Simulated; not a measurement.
# Formation energy of MnHg

```xyz
2
Lattice="3.3237 0.0000 0.0000 0.0000 3.3237 0.0000 0.0000 0.0000 3.3237" Properties=species:S:1:pos:R:3 pbc="T T T"
Mn    1.6618    1.6618    1.6618
Hg    0.0000    0.0000    0.0000
```

The cell comes from a relaxation on PAW files under the same functional, begun from a database entry that needn't be the ground state.

Computed with an electronic-structure code; functional PBE, scalar-relativistic. Settings: a Γ-centred 12×12×12 k mesh, Fermi–Dirac smearing of 0.05 eV, spin-polarised from start moments Mn1 4 μB. Methods: LAPW: all electrons, basis error target 0.5 meV/atom; PAW: frozen-core files, cutoff 420 eV; norm-conserving: pseudopotentials, cutoff 1306 eV.

The elements are taken as Hg alpha-Hg, Mn AFM fct, each relaxed on PAW files under the same functional and computed by the same method as the compound; zero-point and thermal terms are left out.

Antiferromagnetic order, which Cr and Mn prefer near zero pressure, wasn't tried. The magnetic state is the one reached from the start moments; other orders weren't searched. Spin–orbit coupling is left out, which matters for the heavy atoms. The norm-conserving files are those that the library serves for this functional.

(1) Give the formation energy by each method, with the residual pressure at this cell and the LAPW gap.

(2) Give the LAPW value for one formula unit in kJ/mol.

Results:

(1) 

```
         method  ΔE(formation) (eV/atom)  P at this cell (GPa)  gap (eV)
           LAPW                    0.327                  0.01      0.00
            PAW                    0.327                  0.00         –
norm-conserving                    0.327                  0.04         –
```

(2) 0.327 eV/atom × 2 atoms × 96.485 kJ/(mol·eV) = 63.1 kJ/mol, at zero temperature and without zero-point motion.

Time and hardware: 3 timed runs behind this (inputs of 2 atoms) took 11 to 70 s of wall time each, on one thread of Intel Xeon Platinum 8488C (Sapphire Rapids). Launch command: `dft run input.yaml --threads 1 --pin off --max-ram 3072MiB --backend cpu --events-out ev --progress --plain --runs-dir out`. The hosts were shared with other jobs. The program was a development build.
